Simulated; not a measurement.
**Hf$_{2}$Au from its elements: all-electron against pseudopotential results**

```
CELL_PARAMETERS angstrom
-1.62544 1.62544 5.86255
1.62544 -1.62544 5.86255
1.62544 1.62544 -5.86255
ATOMIC_POSITIONS crystal
Hf 0.33761 0.33761 0.00000
Hf 0.66239 0.66239 0.00000
Au 0.00000 0.00000 0.00000
```

The cell comes from a relaxation on PAW files under the same functional, begun from a database entry that needn't be the ground state.

Computed with an electronic-structure code; functional PBE, scalar-relativistic. Settings: a Γ-centred 16×16×16 k mesh, Fermi–Dirac smearing of 0.05 eV, no spin polarisation. Methods: LAPW: all electrons, basis error target 0.5 meV/atom; PAW: frozen-core files, cutoff 420 eV.

The elements are taken as Au fcc, Hf hcp, each relaxed on PAW files under the same functional and computed by the same method as the compound; zero-point and thermal terms are left out.

Spin–orbit coupling is left out, which matters for the heavy atoms.

Q: What is the formation energy by LAPW, and how far do the other methods lie from it?

A: -0.439 eV/atom; PAW +0.2 meV/atom. The compound is bound against these elements; other compounds of the system weren't compared.

Q: Give the LAPW value for one formula unit in kJ/mol.

A: -0.439 eV/atom × 3 atoms × 96.485 kJ/(mol·eV) = -127.1 kJ/mol, at zero temperature and without zero-point motion.

Of two timed runs behind this (inputs of 3 atoms), the shorter needed 55 s of wall time and the longer 9.4 min, on one thread of Arm Neoverse V1. Launch command: `dft run input.yaml --threads 1 --pin off --max-ram 3072MiB --backend cpu --events-out ev --progress --plain --runs-dir out`. The hosts were shared with other jobs. The program was a development build.
